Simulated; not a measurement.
# KInS2: the cost of one run

The runs shown are made with an electronic-structure code. PAW datasets, plane waves. Computed, not measured; no magnetism was allowed, and the structure may never have been made.

### Step 1. Starting point

The cell was relaxed beforehand with r2SCAN.

The symmetry is R-3m (No. 166, trigonal); conventional cell a = 3.900 Å, c = 21.856 Å, 23.99 Å³ an atom. Around K lie 6 S at 3.16 Å; around In lie 6 S at 2.67 Å; around S lie 3 In at 2.67 Å and 3 K at 3.16 Å.

Structure file:

```cif
data_structure
_symmetry_space_group_name_H-M 'R-3m:H'
_symmetry_Int_Tables_number 166
_cell_length_a 3.9000
_cell_length_b 3.9000
_cell_length_c 21.8563
_cell_angle_alpha 90.000
_cell_angle_beta 90.000
_cell_angle_gamma 120.000
_cell_volume 287.90
loop_
_atom_site_label
_atom_site_type_symbol
_atom_site_symmetry_multiplicity
_atom_site_Wyckoff_symbol
_atom_site_fract_x
_atom_site_fract_y
_atom_site_fract_z
_atom_site_occupancy
K1 K 3 a 0.00000 0.00000 0.00000 1
In1 In 3 b 0.66667 0.33333 0.83333 1
S1 S 6 c 0.33333 0.66667 0.89862 1
```

### Step 2. Band structure with PBE

input.yaml reads:

```yaml
crystal:
  lattice:
    - [1.9500110609, 1.1258394109, 7.2854431864]
    - [-1.9500110609, 1.1258394109, 7.2854431864]
    - [0.0, -2.2516788218, 7.2854431864]
  atoms:
    - { symbol: K, position: [1.0, 0.0, 0.0] }
    - { symbol: In, position: [0.5, 0.5, 0.5] }
    - { symbol: S, position: [0.2319521013, 0.2319521013, 0.2319521013] }
    - { symbol: S, position: [0.7680478987, 0.7680478987, 0.7680478987] }
kpoints:
  mp_grid: { grid: [8, 8, 8] }
  band_path:
    path:
      - [[0.0, 0.0, 0.0], [0.5, 0.5, 0.5], [0.8174130906334, 0.1825869093666, 0.5]]
      - [[0.5, -0.1825869093666, 0.1825869093666], [0.5, -2.868244964402e-17, 4.19965432774e-17], [0.0, 0.0, 0.0], [0.3412934546833, -0.3412934546833, 8.333669199135e-34]]
      - [[0.6587065453167, 8.399308655479e-17, 0.3412934546833], [0.5, 8.399308655479e-17, 0.5], [0.0, 0.0, 0.0]]
    npoints: 10
hamiltonian:
  xc: pbe
scf:
  occupations: { method: fermi_dirac, width: 0.02 }
  n_extra_bands: 5
output:
  forces: true
  stress: true
  eigenvalues: true
```

Run with:

```bash
$ dft run input.yaml --threads 2 --pin off --max-ram 2211MiB --backend cpu --events-out ev --progress --plain --runs-dir out
```

**Question.** How long does this run take on 2 threads of Intel Xeon Platinum 8259CL at 2.50GHz (Skylake/Cascade Lake), shared host, and how much memory does it need?

About 6.6 s, with a peak of 0.48 GiB.
